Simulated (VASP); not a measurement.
TlBr, 2 atoms in the cell. It takes space group I4/mmm (No. 139, tetragonal). Conventional cell: a = 4.763 Å, b = 4.763 Å, c = 6.668 Å, α = 90.00°, β = 90.00°, γ = 90.00°. Tl (site symmetry 4/mmm) has 6 Br at 3.33 to 3.37 Å as nearest neighbours. Br (site symmetry 4/mmm) is surrounded by 6 Tl at 3.33 to 3.37 Å. The cell was built by a generator and needn't be a form met in nature. The cell isn't the ideal one: epitaxial_xy strain +0.8%.

```yaml
Program: VASP 6.6.1
Task: single point
Functional: PBE
Potentials_or_basis: VASP PAW PBE potentials, release 64 (Tl_d, Br)
Cutoff: 520 eV
k_mesh: 6 × 6 × 6
Occupations: fermi-dirac, width 0.02 eV
Spin: no spin polarisation
Dipole_correction: no
Further_INCAR_settings: ALGO = Fast; EDIFF = 1e-06; NBANDS = 17
```

Potentials or basis: VASP PAW PBE potentials, release 64 (Tl_d, Br).

Command:

```console
$ cat potpaw_PBE.64/Tl_d/POTCAR potpaw_PBE.64/Br/POTCAR > POTCAR
$ mpirun -np 1 vasp_std > vasp.out
```

Hardware: 1 thread of AMD EPYC 9R45 96-Core Processor (Zen 5), with other jobs on the host.

Q: How long does it take, and how much memory?

A: It took 25 s on 1 thread of AMD EPYC 9R45 96-Core Processor (Zen 5), on a shared host, peak memory 0.19 GiB. Counts: scf iterations 13, k points 30.
